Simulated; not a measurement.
Level of theory: DFT PBE, scalar-relativistic, plane waves, PAW. Settings: cutoff 420 eV, Γ-centred meshes spaced at most about 0.3 Å⁻¹, and about 0.25 Å⁻¹ or finer for metals (2π included), Gaussian smearing. No spin polarisation.

Each guess is relaxed in cell and atoms at zero pressure, on a coarse mesh first where it starts far from rest and then on a converged one. The steps can't lower the symmetry of the start, but it can rise. Energies are static (0 K, no zero-point motion).

Two unrelaxed guesses for Sn₃Ge₂Te₅:

A.

```
CELL_PARAMETERS angstrom
-2.18640 2.18640 15.46017
2.18640 -2.18640 15.46017
2.18640 2.18640 -15.46017
ATOMIC_POSITIONS crystal
Sn 0.70000 0.70000 0.00000
Sn 0.30000 0.30000 0.00000
Sn 0.50000 0.50000 0.00000
Ge 0.90000 0.90000 0.00000
Ge 0.10000 0.10000 0.00000
Te 0.80000 0.80000 0.00000
Te 0.40000 0.40000 0.00000
Te 0.00000 0.00000 0.00000
Te 0.60000 0.60000 0.00000
Te 0.20000 0.20000 0.00000
```

B.

```
CELL_PARAMETERS angstrom
2.18640 1.26232 17.85187
-2.18640 1.26232 17.85187
0.00000 -2.52464 17.85187
ATOMIC_POSITIONS crystal
Sn 0.90000 0.90000 0.90000
Sn 0.50000 0.50000 0.50000
Sn 0.10000 0.10000 0.10000
Ge 0.30000 0.30000 0.30000
Ge 0.70000 0.70000 0.70000
Te 0.60000 0.60000 0.60000
Te 0.20000 0.20000 0.20000
Te 0.80000 0.80000 0.80000
Te 0.40000 0.40000 0.40000
Te 0.00000 0.00000 0.00000
```

Question: Which guess leads to the lower structure, and by how much?

Answer: B ends lower, by 15 meV/atom. A: I4/mmm at 29.6 Å³/atom → I4/mmm at 30.7 Å³/atom; B: R-3m at 29.6 Å³/atom → R-3m at 30.5 Å³/atom. Counting Ge or Te atoms around Sn (for each partner element, those within 1.25 times its shortest distance or 1.15 times the sum of covalent radii, where it is the nearest in units of that sum or under 1.3), the end of A and the end of B both have Sn 6. End of A. Conventional cell: a = 4.433 Å, c = 31.290 Å. Sn on a site of symmetry 4mm has 6 Te at 3.10–3.30 Å; Ge has 6 Te at 3.00–3.13 Å; Te on a site of symmetry 4mm has 1 Ge at 3.00 Å and 5 Sn at 3.14–3.30 Å; 3 more sites not described. End of B. Conventional cell: a = 4.412 Å, c = 54.354 Å. Around Sn on a site of symmetry 3m lie 6 Te at 3.18–3.19 Å; Ge is surrounded by 6 Te at 3.04–3.05 Å; Te on a site of symmetry 3m is surrounded by 3 Ge at 3.04 Å and 3 Sn at 3.18 Å; 3 more sites not described.

Ends held by symmetry can be saddle points. Neither end is the lowest form computed: that has Sn and Ge ordered on rock salt sites, space group R-3m (No. 166) and lies 2 meV/atom below the better end. The k mesh leaves some 4 meV/atom of noise in the energy of each metallic cell. These runs have no spin–orbit coupling, which can matter for Te. Some candidate types were left out of the draw beforehand, so a known form may be missing.
